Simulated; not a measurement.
# Structure optimisation: platinum, bcc

Level of theory: DFT, r2SCAN, plane waves (500 eV) with PAW, scalar-relativistic. (PAW data from PBE, frozen cores regenerated.)

k-point mesh 14×14×14, Fermi-Dirac smearing 0.05 eV, starting moments 1.00 μB. Cell and atoms relax.

Starting structure:

```xyz
1
Lattice="-1.5569 1.5569 1.5569 1.5569 -1.5569 1.5569 1.5569 1.5569 -1.5569" Properties=species:S:1:pos:R:3 pbc="T T T"
Pt    0.0000    0.0000    0.0000
```

**Question.** The pressure at the start is 7.0 GPa. By how much does the volume change?

**Answer.** From 15.09 to 15.48 Å³ per atom, 2.6 %. The final cell has a = 3.140 Å.

**Question.** How much energy does the relaxation gain?

**Answer.** 8.3 meV per atom.

Path of the relaxation (the plane waves are chosen anew near the end, which can shift the energy a little):

```tsv
step	E − E(final) (meV/atom)	V (Å³/atom)	P (GPa)	max force (eV/Å)
0	8.26	15.095	7.03	0.000
1	0.28	15.518	-0.61	0.000
2	0.19	15.481	-0.01	0.000
3	0.00	15.481	0.00	0.000
```

**Question.** Which magnetic state does it end in?

**Answer.** non-magnetic.

Time and hardware: a run of the r2SCAN relaxation behind this needed 31 s on 2 threads of Arm Neoverse V1, with a peak memory of 0.34 GiB. The command was `dft run input.yaml --threads 2 --pin off --max-ram 6144MiB --backend cpu --events-out ev --progress --plain --runs-dir out`. The host was shared, and the program was a development build.
